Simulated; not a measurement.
Computed with an electronic-structure code, DFT PBE, scalar-relativistic, plane waves, PAW. All cells share a 420 eV cutoff and Γ-centred k meshes spaced about 0.3 Å⁻¹ or finer (0.25 for metals, 2π included). No spin polarisation.

All energies are static (0 K, no zero-point motion).

Two relaxed structures of GeN:

A.

```yaml
crystal:
  lattice:
    - [1.54626, 0.89274, 7.28594]
    - [-1.54626, 0.89274, 7.28594]
    - [0.00000, -1.78547, 7.28594]
  atoms:
    - { symbol: Ge, position: [0.05818, 0.05818, 0.05818] }
    - { symbol: Ge, position: [0.94182, 0.94182, 0.94182] }
    - { symbol: N, position: [0.75425, 0.75425, 0.75425] }
    - { symbol: N, position: [0.24575, 0.24575, 0.24575] }
```

B.

```yaml
crystal:
  lattice:
    - [3.09082, 0.00000, 0.00000]
    - [-1.54541, 2.67673, 0.00000]
    - [0.00000, 0.00000, 7.85902]
  atoms:
    - { symbol: Ge, position: [0.00000, 0.00000, 0.83822] }
    - { symbol: Ge, position: [0.00000, 0.00000, 0.16178] }
    - { symbol: N, position: [0.66667, 0.33333, 0.75621] }
    - { symbol: N, position: [0.33333, 0.66667, 0.24379] }
```

Question: Which is lower in energy, and by how much?

Answer: They are level within the accuracy (1 meV/atom apart, with A the lower in these runs). A has space group R-3m (No. 166), 15.1 Å³/atom and a gap of 0.69 eV on its mesh; B has space group P-3m1 (No. 164), 16.3 Å³/atom and a gap of 0.89 eV. Counting N atoms around Ge (those within 1.25 times the shortest such distance or 1.15 times the sum of covalent radii), A and B both have Ge 3. A and B both hold Ge–Ge pairs. Even the lower one lies +0.18 eV/atom against the reference forms of the elements (uncorrected), so neither is stable at this level. Both come from trial cells of a structure search, whose lowest cell (Pnnm, 15.3 Å³/atom) lies 104 meV/atom below the lower of the two.

Weakly bound directions are ill-defined at this level, which has no dispersion term (R-3m, P-3m1), and this can change margins and order among such cells. Kohn–Sham gaps at this level usually fall short of measured ones. Cells relaxed within their symmetry can be saddle points. Some structure types and database cells were kept out of the candidates from the start, so a known form may be missing.

Time and hardware: 3 of the runs behind this (PBE cell relaxation; inputs of 4 to 8 atoms) took 18 s to 3.7 min of wall time each, on one thread of AMD EPYC 7R43 (Zen 3). Launch command: `dft run input.yaml --threads 1 --pin off --max-ram 2560MiB --backend cpu --events-out ev --progress --plain --runs-dir out`. The hosts were shared with other jobs. The program was a development build.
